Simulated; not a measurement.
input.yaml

```yaml
crystal:
  lattice:
    - [4.7687281323, 0.0, 0.0]
    - [-2.3843640662, 4.1298397063, 0.0]
    - [0.0, 0.0, 28.0]
  atoms:
    - { symbol: In, position: [0.3333333333, 0.6666666667, 0.5100357143] }
    - { symbol: Sb, position: [0.6666666667, 0.3333333333, 0.4899642857] }
  periodic: [true, true, false]
basis:
  ecutwfc: 420
kpoints:
  mp_grid: { grid: [12, 12, 1] }
hamiltonian:
  xc: pbe
  dispersion: d3bj
scf:
  occupations: { method: gaussian, width: 0.1 }
output:
  forces: true
  stress: true
  eigenvalues: true
  write_density: true
  write_potential: true
  elf: true
  volumetric_format: npy
relax:
  adjacent_minimum: "off"
  f_tol: 0.005
  max_steps: 80
  cell: { stress_2d_tol: 0.02 }
```

Run as
```bash
dft run input.yaml --threads 1 --pin off --max-ram 2560MiB --backend cpu --events-out ev --progress --plain --runs-dir out
```

Level of theory: DFT PBE+D3(BJ), scalar-relativistic, plane waves, PAW.

Abridged output:

```
Pseudopotentials: kind: paw
Pseudopotential: In, paw, valence charge 13, recommended cutoff 420 eV (normal)
Pseudopotential: Sb, paw, valence charge 15, recommended cutoff 420 eV (normal)
Functional definition: PBE
Crystal: 2 atoms, lattice volume = 551.434 Å³
Basis set: ecut = 420 eV, 10671 PW (Γ), exchange–correlation on 64×64×384 points (8 copies of the dense FFT grid, shifted against one another)
Bands: 18, of which v1, the nominal top of the filled ones, is band 14 counted from 1 (13 counted from 0)
Symmetry: 6 space group operations
Space group: P3m1 (ITA 156), of the structure as read, at distance tolerance 8.2e-5 Å
k-points: 19 of 144 (time reversal used)
Initial density: superposition of atomic densities (neutral atoms: chi_scale 0, normalization atom), corrected by the library's trained network
Initial wavefunctions: pseudopotential atomic-orbital guess
Functional: x = pbe(κ = 0.804, μ = 0.21951497), c = pbe(β = 0.06672455)
SCF iter   1: F=—  HF=-12082.060700 eV  |F-HF|=—  |Δ(HF+E_count)|=         —  Δρ=1.01e-3  dr2=1.22e-2  ethr=1.77e-3  ⟨swp⟩=9.7  Hψ=2380  notcnv=0
SCF iter   2: F=—  HF=-12082.064896 eV  |F-HF|=—  |Δ(HF+E_count)|=   4.20e-3  Δρ=7.93e-4  dr2=1.34e-2  ethr=4.37e-5  ⟨swp⟩=3.4  Hψ=990  notcnv=0
SCF iter   3: F=—  HF=-12082.063198 eV  |F-HF|=—  |Δ(HF+E_count)|=   1.70e-3  Δρ=4.48e-4  dr2=5.46e-3  ethr=4.37e-5  ⟨swp⟩=2.1  Hψ=591  notcnv=0
SCF iter   4: F=—  HF=-12082.062266 eV  |F-HF|=—  |Δ(HF+E_count)|=   9.32e-4  Δρ=1.37e-4  dr2=2.97e-4  ethr=1.95e-5  ⟨swp⟩=2.4  Hψ=465  notcnv=0
SCF iter   5: F=—  HF=-12082.062188 eV  |F-HF|=—  |Δ(HF+E_count)|=   7.82e-5  Δρ=2.77e-5  dr2=2.32e-5  ethr=1.06e-6  ⟨swp⟩=2.4  Hψ=612  notcnv=0
SCF iter   6: F=—  HF=-12082.062228 eV  |F-HF|=—  |Δ(HF+E_count)|=   4.00e-5  Δρ=7.26e-6  dr2=6.65e-7  ethr=8.29e-8  ⟨swp⟩=3.1  Hψ=637  notcnv=0
SCF iter   7: F=-12082.062228 eV  HF=-12082.062228 eV  |F-HF|=1.11e-7  |Δ(HF+E_count)|=   1.66e-7  Δρ=2.18e-6  dr2=2.02e-8  ethr=3.57e-10  ⟨swp⟩=21.7  Hψ=3798  notcnv=0
SCF 1 converged in 7 iterations: F = -12082.062228 eV  dr2 = 2.02e-8
relax step   1: F+E_penalty+E_count = -12082.06222804 eV  Δ(F+E_penalty+E_count) = +0.000e0 eV  max|allowed force component| = 2.344e-1 eV/Å  Δτ_max = 0.0000 Å  P = -0.694 N/m  Ω = 551.434 Å³  fix = [c, alpha, beta]  reactions: c  0.000 N/m (7 SCF iters, dr2 threshold 1.00e-7 eV, accepted)
Crystal: 2 atoms, lattice volume = 535.737 Å³
Basis set: ecut = 420 eV, 10431 PW (Γ), exchange–correlation on 64×64×384 points (8 copies of the dense FFT grid, shifted against one another)
Initial density: handed on by an earlier stage of this run
Initial wavefunctions: those handed on with the density
SCF iter   1: F=—  HF=-12082.107836 eV  |F-HF|=—  |Δ(HF+E_count)|=         —  Δρ=1.98e-3  dr2=2.75e-2  ethr=9.72e-5  ⟨swp⟩=2.1  Hψ=2653  notcnv=0
SCF iter   2: F=—  HF=-12082.098379 eV  |F-HF|=—  |Δ(HF+E_count)|=   9.46e-3  Δρ=9.00e-4  dr2=3.82e-3  ethr=9.72e-5  ⟨swp⟩=2.3  Hψ=471  notcnv=0
SCF iter   3: F=—  HF=-12082.097770 eV  |F-HF|=—  |Δ(HF+E_count)|=   6.08e-4  Δρ=3.44e-4  dr2=4.16e-3  ethr=1.36e-5  ⟨swp⟩=3.9  Hψ=772  notcnv=0
SCF iter   4: F=—  HF=-12082.097135 eV  |F-HF|=—  |Δ(HF+E_count)|=   6.35e-4  Δρ=1.42e-4  dr2=3.26e-4  ethr=1.36e-5  ⟨swp⟩=2.8  Hψ=514  notcnv=0
SCF iter   5: F=—  HF=-12082.097100 eV  |F-HF|=—  |Δ(HF+E_count)|=   3.55e-5  Δρ=4.70e-5  dr2=1.01e-5  ethr=1.17e-6  ⟨swp⟩=2.5  Hψ=433  notcnv=0
SCF iter   6: F=—  HF=-12082.097151 eV  |F-HF|=—  |Δ(HF+E_count)|=   5.15e-5  Δρ=1.00e-5  dr2=7.17e-7  ethr=3.59e-8  ⟨swp⟩=3.1  Hψ=650  notcnv=0
SCF iter   7: F=-12082.097151 eV  HF=-12082.097151 eV  |F-HF|=2.08e-8  |Δ(HF+E_count)|=   3.77e-7  Δρ=2.65e-6  dr2=2.81e-8  ethr=7.14e-10  ⟨swp⟩=19.8  Hψ=3619  notcnv=0
SCF iter   8: F=-12082.097151 eV  HF=-12082.097151 eV  |F-HF|=2.28e-9  |Δ(HF+E_count)|=   2.71e-8  Δρ=6.79e-7  dr2=3.06e-9  ethr=1.00e-10  ⟨swp⟩=8.5  Hψ=2453  notcnv=0
SCF iter   9: F=-12082.097151 eV  HF=-12082.097151 eV  |F-HF|=2.18e-11  |Δ(HF+E_count)|=  5.64e-10  Δρ=1.41e-7  dr2=9.31e-11  ethr=1.09e-11  ⟨swp⟩=7.2  Hψ=2163  notcnv=0
SCF 2 converged in 9 iterations: F = -12082.097151 eV  dr2 = 9.31e-11
relax step   2: F+E_penalty+E_count = -12082.09715146 eV  Δ(F+E_penalty+E_count) = -3.492e-2 eV  max|allowed force component| = 2.331e-1 eV/Å  Δτ_max = 0.1391 Å  P = -0.696 N/m  Ω = 535.737 Å³  energy of the carried Pulay correction = +3.986e-4 eV  fix = [c, alpha, beta]  reactions: c  0.000 N/m (9 SCF iters, dr2 threshold 2.00e-7 eV, accepted)
Crystal: 2 atoms, lattice volume = 532.354 Å³
Basis set: ecut = 420 eV, 10395 PW (Γ), exchange–correlation on 64×64×384 points (8 copies of the dense FFT grid, shifted against one another)
SCF iter   1: F=—  HF=-12082.112054 eV  |F-HF|=—  |Δ(HF+E_count)|=         —  Δρ=6.70e-4  dr2=2.47e-3  ethr=9.48e-6  ⟨swp⟩=2.9  Hψ=2545  notcnv=0
SCF iter   2: F=—  HF=-12082.111316 eV  |F-HF|=—  |Δ(HF+E_count)|=   7.38e-4  Δρ=2.94e-4  dr2=5.29e-4  ethr=8.83e-6  ⟨swp⟩=2.2  Hψ=508  notcnv=0
SCF iter   3: F=—  HF=-12082.111323 eV  |F-HF|=—  |Δ(HF+E_count)|=   6.43e-6  Δρ=1.52e-4  dr2=6.39e-4  ethr=1.89e-6  ⟨swp⟩=3.2  Hψ=606  notcnv=0
SCF iter   4: F=—  HF=-12082.111220 eV  |F-HF|=—  |Δ(HF+E_count)|=   1.03e-4  Δρ=4.82e-5  dr2=2.67e-5  ethr=1.89e-6  ⟨swp⟩=3.1  Hψ=528  notcnv=0
SCF iter   5: F=—  HF=-12082.111269 eV  |F-HF|=—  |Δ(HF+E_count)|=   4.93e-5  Δρ=1.55e-5  dr2=1.08e-6  ethr=9.54e-8  ⟨swp⟩=2.8  Hψ=530  notcnv=0
SCF iter   6: F=-12082.111270 eV  HF=-12082.111270 eV  |F-HF|=2.68e-8  |Δ(HF+E_count)|=   6.67e-7  Δρ=4.17e-6  dr2=7.30e-8  ethr=7.14e-10  ⟨swp⟩=19.7  Hψ=3526  notcnv=0
SCF 3 converged in 6 iterations: F = -12082.111270 eV  dr2 = 7.30e-8
relax step   3: F+E_penalty+E_count = -12082.11126985 eV  Δ(F+E_penalty+E_count) = -1.412e-2 eV  max|allowed force component| = 2.190e-3 eV/Å  Δτ_max = 0.0436 Å  P = -0.352 N/m  Ω = 532.354 Å³  energy of the carried Pulay correction = +4.860e-4 eV  fix = [c, alpha, beta]  reactions: c  0.000 N/m (6 SCF iters, dr2 threshold 2.00e-7 eV, accepted)
Crystal: 2 atoms, lattice volume = 525.230 Å³
Basis set: ecut = 420 eV, 10311 PW (Γ), exchange–correlation on 64×64×384 points (8 copies of the dense FFT grid, shifted against one another)
SCF iter   1: F=—  HF=-12082.114970 eV  |F-HF|=—  |Δ(HF+E_count)|=         —  Δρ=1.94e-4  dr2=5.53e-4  ethr=2.38e-6  ⟨swp⟩=3.7  Hψ=2629  notcnv=0
SCF iter   2: F=—  HF=-12082.114862 eV  |F-HF|=—  |Δ(HF+E_count)|=   1.08e-4  Δρ=1.15e-4  dr2=2.82e-4  ethr=1.97e-6  ⟨swp⟩=2.6  Hψ=517  notcnv=0
SCF iter   3: F=—  HF=-12082.114833 eV  |F-HF|=—  |Δ(HF+E_count)|=   2.97e-5  Δρ=7.03e-5  dr2=1.26e-4  ethr=1.01e-6  ⟨swp⟩=2.8  Hψ=568  notcnv=0
SCF iter   4: F=—  HF=-12082.114859 eV  |F-HF|=—  |Δ(HF+E_count)|=   2.62e-5  Δρ=2.91e-5  dr2=1.12e-5  ethr=4.51e-7  ⟨swp⟩=2.4  Hψ=457  notcnv=0
SCF iter   5: F=—  HF=-12082.114858 eV  |F-HF|=—  |Δ(HF+E_count)|=   1.09e-6  Δρ=7.77e-6  dr2=3.93e-7  ethr=4.00e-8  ⟨swp⟩=2.4  Hψ=567  notcnv=0
SCF iter   6: F=-12082.114858 eV  HF=-12082.114858 eV  |F-HF|=1.02e-8  |Δ(HF+E_count)|=   1.22e-7  Δρ=1.77e-6  dr2=1.57e-8  ethr=7.14e-10  ⟨swp⟩=19.2  Hψ=3489  notcnv=0
SCF 4 converged in 6 iterations: F = -12082.114858 eV  dr2 = 1.57e-8
relax step   4: F+E_penalty+E_count = -12082.11485773 eV  Δ(F+E_penalty+E_count) = -3.588e-3 eV  max|allowed force component| = 1.265e-2 eV/Å  Δτ_max = 0.0058 Å  P = -0.065 N/m  Ω = 525.230 Å³  energy of the carried Pulay correction = +6.719e-4 eV  fix = [c, alpha, beta]  reactions: c  0.000 N/m (6 SCF iters, dr2 threshold 2.00e-7 eV, accepted)
Crystal: 2 atoms, lattice volume = 523.177 Å³
Basis set: ecut = 420 eV, 10287 PW (Γ), exchange–correlation on 64×64×384 points (8 copies of the dense FFT grid, shifted against one another)
SCF iter   1: F=—  HF=-12082.115107 eV  |F-HF|=—  |Δ(HF+E_count)|=         —  Δρ=8.88e-5  dr2=8.37e-5  ethr=3.20e-7  ⟨swp⟩=4.1  Hψ=2585  notcnv=0
SCF iter   2: F=—  HF=-12082.115087 eV  |F-HF|=—  |Δ(HF+E_count)|=   2.00e-5  Δρ=4.61e-5  dr2=2.53e-5  ethr=2.99e-7  ⟨swp⟩=2.0  Hψ=410  notcnv=0
SCF iter   3: F=—  HF=-12082.115088 eV  |F-HF|=—  |Δ(HF+E_count)|=   1.00e-6  Δρ=3.17e-5  dr2=3.60e-5  ethr=9.03e-8  ⟨swp⟩=3.3  Hψ=704  notcnv=0
SCF iter   4: F=—  HF=-12082.115083 eV  |F-HF|=—  |Δ(HF+E_count)|=   5.31e-6  Δρ=9.80e-6  dr2=3.59e-7  ethr=9.03e-8  ⟨swp⟩=2.8  Hψ=457  notcnv=0
SCF iter   5: F=—  HF=-12082.115128 eV  |F-HF|=—  |Δ(HF+E_count)|=   4.47e-5  Δρ=3.01e-6  dr2=7.50e-8  ethr=1.28e-9  ⟨swp⟩=3.1  Hψ=727  notcnv=0
SCF iter   6: F=-12082.115128 eV  HF=-12082.115128 eV  |F-HF|=7.88e-10  |Δ(HF+E_count)|=   2.03e-8  Δρ=6.56e-7  dr2=2.28e-9  ethr=3.57e-11  ⟨swp⟩=15.5  Hψ=3798  notcnv=0
SCF 5 converged in 6 iterations: F = -12082.115128 eV  dr2 = 2.28e-9
relax step   5: F+E_penalty+E_count = -12082.11512788 eV  Δ(F+E_penalty+E_count) = -2.702e-4 eV  max|allowed force component| = 1.970e-3 eV/Å  Δτ_max = 0.0050 Å  P = +0.003 N/m  Ω = 523.177 Å³  energy of the carried Pulay correction = +7.259e-4 eV  fix = [c, alpha, beta]  reactions: c +0.000 N/m (6 SCF iters, dr2 threshold 1.00e-8 eV, accepted)
Initial wavefunctions: pseudopotential atomic-orbital guess (no wavefunctions were taken with the density)
SCF iter   1: F=—  HF=-12082.114314 eV  |F-HF|=—  |Δ(HF+E_count)|=         —  Δρ=2.66e-5  dr2=6.32e-7  ethr=1.10e-6  ⟨swp⟩=5.1  Hψ=3645  notcnv=0
SCF iter   2: F=—  HF=-12082.114368 eV  |F-HF|=—  |Δ(HF+E_count)|=   5.46e-5  Δρ=1.27e-5  dr2=1.52e-7  ethr=2.26e-9  ⟨swp⟩=3.4  Hψ=816  notcnv=0
SCF iter   3: F=—  HF=-12082.114368 eV  |F-HF|=—  |Δ(HF+E_count)|=   2.02e-7  Δρ=2.85e-6  dr2=3.02e-8  ethr=5.45e-10  ⟨swp⟩=3.2  Hψ=691  notcnv=0
SCF iter   4: F=—  HF=-12082.114368 eV  |F-HF|=—  |Δ(HF+E_count)|=   8.47e-9  Δρ=9.71e-7  dr2=2.68e-8  ethr=1.08e-10  ⟨swp⟩=3.1  Hψ=729  notcnv=0
SCF iter   5: F=—  HF=-12082.114368 eV  |F-HF|=—  |Δ(HF+E_count)|=   4.06e-9  Δρ=3.96e-7  dr2=3.93e-10  ethr=9.57e-11  ⟨swp⟩=2.0  Hψ=378  notcnv=0
SCF iter   6: F=—  HF=-12082.114368 eV  |F-HF|=—  |Δ(HF+E_count)|=  4.91e-10  Δρ=1.77e-7  dr2=1.29e-10  ethr=1.40e-12  ⟨swp⟩=2.9  Hψ=668  notcnv=0
SCF iter   7: F=—  HF=-12082.114368 eV  |F-HF|=—  |Δ(HF+E_count)|=  2.18e-11  Δρ=4.53e-8  dr2=5.27e-12  ethr=1.00e-12  ⟨swp⟩=2.6  Hψ=517  notcnv=0
SCF iter   8: F=-12082.114368 eV  HF=-12082.114368 eV  |F-HF|=3.64e-12  |Δ(HF+E_count)|=  1.09e-11  Δρ=1.00e-8  dr2=3.20e-13  ethr=1.00e-12  ⟨swp⟩=13.0  Hψ=2177  notcnv=0
SCF 6 converged in 8 iterations: F = -12082.114368 eV  dr2 = 3.20e-13
SCF converged after 8 iterations
Free energy (F): -12082.114368 eV
Harris-Foulkes:  -12082.114368 eV  (|F-HF|=3.64e-12)
Internal energy: -12082.114368 eV  (E = F + TS)
E sigma→0 (E₀):  -12082.114368 eV
Fermi energy:    -4.383320 eV
--- Per-component energies (eV) ---
  E_band       = -583.780644
  E_kinetic    = 448.042458
  E_local      = -26773.227664  (includes V_loc(G=0)·N_el)
  E_nonlocal   = 729.026136
  E_hartree    = 13001.553453
  E_xc         = -352.596781
  E_vxc        = -193.791296  (∫ρ·V_xc dr)
  E_paw        = -8729.564301  (= ΣΔE_a)
  E_vpaw       = -796.937219  (= ΣTr[D̂ρ^β])
  E_aug_tail   = 0.000024  (compensation charges beyond the density's cutoff)
  E_ewald      = 9594.934866
  E_disp       = -0.282562  (pairwise vdW)
  E_smearing   =  0.000000  (= −TS)
--- Forces (eV/Å), atoms counted from 1 ---
  atom   1  In     0.00000000     0.00000000     0.00216325
  atom   2  Sb     0.00000000     0.00000000    -0.00216344
--- 2D stress c σ (N/m, compression-positive) ---
        0.003710       0.000000       0.000000
        0.000000       0.003710       0.000000
        0.000000       0.000000       0.000000
  P = ½ c Tr σ = 0.0037 N/m
--- Band table (eV; the first three rows and the last of 19) ---
  k-point 0: bands = ["-32.7580", "-32.7580", "-32.7155", "-32.7155", "-32.7128", "-18.9860", "-18.9247", "-18.9247", "-18.8539", "-18.8539", "-14.0767", "-7.0886", "-4.7690", "-4.7690", "-4.0065", "-1.9439", "-0.6409", "-0.6409"]
  k-point 1: bands = ["-32.7581", "-32.7580", "-32.7155", "-32.7155", "-32.7127", "-18.9848", "-18.9262", "-18.9243", "-18.8545", "-18.8524", "-14.0252", "-7.1634", "-5.3605", "-4.8789", "-3.3887", "-1.9001 (-1.9001°)", "-0.7571", "-0.4360"]
  k-point 2: bands = ["-32.7582", "-32.7577", "-32.7156", "-32.7154", "-32.7125", "-18.9816", "-18.9303", "-18.9235", "-18.8563", "-18.8481", "-13.8748", "-7.5310", "-5.8521", "-5.1425", "-2.8474", "-1.8432 (-1.8432°)", "-0.7016", "-0.0464"]
  k-point 18: bands = ["-32.7580", "-32.7575", "-32.7158", "-32.7154", "-32.7118", "-18.9674", "-18.9442", "-18.9249", "-18.8625", "-18.8300", "-12.7769", "-9.8353", "-7.1432", "-4.8539", "-3.4736", "-0.2731", "0.4527", "0.9373"]
  ° read free of the cell's end (the report's vacuum.weakly_bound_levels)
--- Relaxed structure (5 steps of the walk, 5 accepted, 1 SCFs on fresh bases) ---
  F+E_penalty+E_count = -12082.11436838 eV   max|allowed force component| = 2.163e-3 eV/Å   (the final SCF, on the basis selected at the relaxed cell)
  cell:  # Å, volume = 523.1767 Å³
    - [4.64493743, 0.0, 0.0]
    - [-2.32246871, 4.02263381, 0.0]
    - [0.0, 0.0, 28.0]
  atoms:
    - { symbol: In, position: [0.33333333, 0.66666666, 0.51383373] }
    - { symbol: Sb, position: [0.66666666, 0.33333333, 0.48616626] }
```

The relaxation met its thresholds.

Time: 2.4 min on 1 thread of Arm Neoverse V1, with other jobs on the host, peak memory 0.66 GiB.